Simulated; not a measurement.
Start of a relaxation of P:

```cif
data_structure
_symmetry_space_group_name_H-M 'P 1'
_symmetry_Int_Tables_number 1
_cell_length_a 6.3453
_cell_length_b 6.3453
_cell_length_c 3.6197
_cell_angle_alpha 90.000
_cell_angle_beta 90.000
_cell_angle_gamma 120.000
_cell_volume 126.21
loop_
_atom_site_label
_atom_site_type_symbol
_atom_site_fract_x
_atom_site_fract_y
_atom_site_fract_z
_atom_site_occupancy
P1 P 0.88326 0.44163 0.25000 1
P2 P 0.44163 0.88326 0.75000 1
P3 P 0.44163 0.55837 0.75000 1
P4 P 0.11674 0.55837 0.75000 1
P5 P 0.55837 0.44163 0.25000 1
P6 P 0.55837 0.11674 0.25000 1
```

Level of theory: DFT PBE, scalar-relativistic, plane waves, PAW. Cutoff 420 eV, Gaussian smearing, Γ-centred meshes. Cell and atoms relax first on a coarse mesh and then on a finer one. In between, the cell is made exact in the group found at 0.06 Å. In metals the finer mesh still leaves noise of several meV/atom or more. The steps can't lower the symmetry of their start. No spin polarisation.

A guess keeps its type if space group and coordination stay and the shape of the cell changes little (axis ratios within about 15 %, angles within 6°); the volume may change.

Problem. Will the relaxed cell still be of the starting type?

Solution. It doesn't keep its type. The symmetry stays P6_3/mmc (No. 194). The volume per atom shrinks by 2.4 %, from 21.0 to 20.5 Å³. The shortest distance goes from 2.06 Å (P–P) to 2.22 Å (P–P). The ratio c/a of the conventional cell changes by a factor of 1.69. Counting neighbours within 15 % of an atom's shortest distance, the start has P 4 and the end P 2. In detail, at the end P is surrounded by 2 P at 2.22 Å and 2 P at 2.60 Å.

```
P
1.0
     5.28241    0.00000    0.00000
    -2.64121    4.57470    0.00000
     0.00000    0.00000    5.09880
P
6
Direct
  0.94696 0.47348 0.25000
  0.47348 0.94696 0.75000
  0.47348 0.52652 0.75000
  0.05304 0.52652 0.75000
  0.52652 0.47348 0.25000
  0.52652 0.05304 0.25000
```

Energies count from the standard state of P at the same level. The references include black phosphorus.

Problem. At what energy does it end?

Solution. +0.18 eV/atom. So it is a metastable form at best.

The last run used a 12×12×8 mesh (in the run's order of axes) for its 6-atom cell and Gaussian smearing of 0.10 eV. The reference form of P is held partly by dispersion forces, which this level lacks. Symmetry constrained the relaxation, so the result can be a saddle point. Another cell of P relaxed alike, in R-3m, lies 140 meV/atom lower, so this cell isn't the stable form at this level.

Wall time of the runs, where recorded: PBE single point (6 atoms), 2.7 s; PBE cell relaxation (5 runs, 2 to 6 atoms), 35 s to 2.9 min each. They ran on one thread of Arm Neoverse V1. Launch command: `dft run input.yaml --threads 1 --pin off --max-ram 2560MiB --backend cpu --events-out ev --progress --plain --runs-dir out`. The times give a sense of scale, and aren't a controlled comparison. The hosts were shared, and the program was a development build.
